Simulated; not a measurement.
# ZnCdSe4S2: from a guess to a relaxed structure

Level of theory: DFT PBE, scalar-relativistic, plane waves, PAW. Cutoff 420 eV, Gaussian smearing, Γ-centred meshes. Cell and atoms relax first on a coarse mesh, the cell is then made exact in the group found at 0.06 to 0.08 Å, and last on a converged mesh; the steps can't lower the symmetry of their start. No spin polarisation.

The guess for ZnCdSe4S2 was proposed by analogy with related compounds (P-4m2, No. 115). Its size is a guess.

```cif
data_structure
_symmetry_space_group_name_H-M 'P-4m2'
_symmetry_Int_Tables_number 115
_cell_length_a 4.0000
_cell_length_b 4.0000
_cell_length_c 11.9000
_cell_angle_alpha 90.000
_cell_angle_beta 90.000
_cell_angle_gamma 90.000
_cell_volume 190.40
loop_
_atom_site_label
_atom_site_type_symbol
_atom_site_symmetry_multiplicity
_atom_site_Wyckoff_symbol
_atom_site_fract_x
_atom_site_fract_y
_atom_site_fract_z
_atom_site_occupancy
Zn1 Zn 1 a 0.00000 0.00000 0.00000 1
Cd1 Cd 1 b 0.50000 0.50000 0.00000 1
Se1 Se 2 g 0.00000 0.50000 0.12500 1
Se2 Se 2 f 0.50000 0.50000 0.60000 1
S1 S 2 e 0.00000 0.00000 0.59000 1
```

Energies over the elements count from the elements' standard structures at the same level, with no fitted energy shifts.

Task: What does it relax into?

Result: The symmetry stays P-4m2 (No. 115). The volume per atom grows by 28.3 %, from 23.8 to 30.5 Å³. The shortest distance goes from 2.14 Å (S–S) to 1.90 Å (S–S). Conventional cell: a = 4.446 Å, c = 12.360 Å. Zn has 4 Se at 2.67 Å and 4 Cd at 3.14 Å; Cd has 4 Se at 2.67 Å and 4 Zn at 3.14 Å; Se on its first site has 2 Cd at 2.67 Å and 2 Zn at 2.67 Å; Se on its second site has 1 Se at 2.17 Å; S has 1 S at 1.90 Å.

```cif
data_structure
_symmetry_space_group_name_H-M 'P-4m2'
_symmetry_Int_Tables_number 115
_cell_length_a 4.4460
_cell_length_b 4.4460
_cell_length_c 12.3605
_cell_angle_alpha 90.000
_cell_angle_beta 90.000
_cell_angle_gamma 90.000
_cell_volume 244.33
loop_
_atom_site_label
_atom_site_type_symbol
_atom_site_symmetry_multiplicity
_atom_site_Wyckoff_symbol
_atom_site_fract_x
_atom_site_fract_y
_atom_site_fract_z
_atom_site_occupancy
Zn1 Zn 1 a 0.00000 0.00000 0.00000 1
Cd1 Cd 1 b 0.50000 0.50000 0.00000 1
Se1 Se 2 g 0.00000 0.50000 0.11939 1
Se2 Se 2 f 0.50000 0.50000 0.58768 1
S1 S 2 e 0.00000 0.00000 0.57666 1
```

Task: How does it come out in energy, and is it a metal?

Result: The energy over the elements is −0.13 eV/atom. The gap on the 8×8×4 mesh of the 8-atom cell is 0.03 eV.

The last run used Gaussian smearing of 0.10 eV. Weakly bound directions are ill-defined at this level, which has no dispersion term. The reference forms of S and Se are held partly by dispersion forces, which this level lacks. A gap this small is below the smearing, so the run can't tell it from none. Symmetry constrained the relaxation, so the result can be a saddle point. Another cell of the same search, in Pm, lies 18 meV/atom lower, so this cell isn't the stable form at this level. Small gaps are read on the mesh alone, and bands can cross between its points.

Cost: 3 of the runs behind this (PBE cell relaxation; inputs of 8 atoms) needed 1.7 to 10 min of wall time each, on 1 to 4 threads of Arm Neoverse N1. Launch command of the longest: `dft run input.yaml --threads 1 --pin off --max-ram 2560MiB --backend cpu --events-out ev --progress --plain --runs-dir out`. The hosts were shared, and the program was a development build.
